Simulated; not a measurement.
The calculation used DFT PBE, scalar-relativistic, plane waves, PAW. Cutoff 420 eV, Γ-centred meshes of about 0.25 Å⁻¹ or finer for metals and 0.3 Å⁻¹ for insulators (2π included), Gaussian smearing. No spin polarisation.

Temperature and zero-point effects are left out.

Two relaxed structures of Sb₇S:

A.

Space group Pm-3m (No. 221). a = 6.138 Å, b = 6.138 Å, c = 6.138 Å, α = 90.00°, β = 90.00°, γ = 90.00°
```
atom  site  symmetry       x       y       z
  Sb    3d    4/mm.m  0.5000  0.0000  0.0000
  Sb    3c    4/mm.m  0.5000  0.0000  0.5000
  Sb    1b      m-3m  0.5000  0.5000  0.5000
   S    1a      m-3m  0.0000  0.0000  0.0000
```

B.

Space group Pm (No. 6). a = 4.619 Å, b = 4.346 Å, c = 12.070 Å, α = 90.00°, β = 93.12°, γ = 90.00°
```tsv
atom	site	symmetry	x	y	z
Sb	1a	m	0.6008	0.0000	0.3691
Sb	1a	m	0.5566	0.0000	0.6143
Sb	1b	m	0.1340	0.5000	0.6229
Sb	1b	m	0.0275	0.5000	0.3786
Sb	1a	m	0.8695	0.0000	0.8843
Sb	1b	m	0.4461	0.5000	0.8920
Sb	1b	m	0.3437	0.5000	0.1347
S	1a	m	0.0217	0.0000	0.1040
```

Problem. Which is lower in energy, and by how much?

Solution. B is lower, by 49 meV/atom. A has space group Pm-3m (No. 221), 28.9 Å³/atom and no gap on its mesh; B has space group Pm (No. 6), 30.2 Å³/atom and no gap. Counting Sb atoms around S (those within 1.25 times the shortest such distance or 1.15 times the sum of covalent radii, 1.27 where that leaves under three; the shortest distance is added where it exceeds 1.18 times the sum of covalent radii), A has S 6 from 3.1 Å and B has S 3. B holds Sb–Sb nets (shortest 2.93 Å); in A the shortest Sb–Sb distance is 3.07 Å, near bonding range too. The lower one is the more open, so pressure narrows the difference. Even the lower one lies +0.05 eV/atom against the reference forms of the elements (uncorrected), so neither is stable at this level. In A, Sb on a site of symmetry 4/mmm is surrounded by 2 S at 3.07 Å and 4 Sb at 3.07 Å; Sb on a second site of symmetry 4/mmm has 6 Sb at 3.07 Å; S has 6 Sb at 3.07 Å; 1 more site not described. In B, Sb on its first site is surrounded by 3 Sb at 2.93–2.98 Å and 2 Sb at 3.43 Å; Sb on its second site is surrounded by 3 Sb at 2.93–2.98 Å and 3 Sb at 3.44–3.49 Å; S has 3 Sb at 2.65–2.71 Å; 5 more sites not described. Both come from trial cells of a structure search.

These runs have no spin–orbit coupling, which can matter for Sb. Cells relaxed within their symmetry can be saddle points.

Of two of the runs behind this (PBE cell relaxation; inputs of 8 atoms), the shorter needed 2.9 min of wall time and the longer 31 min, on one thread of Intel Xeon at 2.5 GHz (Skylake/Cascade Lake). Launch command: `dft run input.yaml --threads 1 --pin off --max-ram 2560MiB --backend cpu --events-out ev --progress --plain --runs-dir out`. The hosts were shared, and the program was a development build.
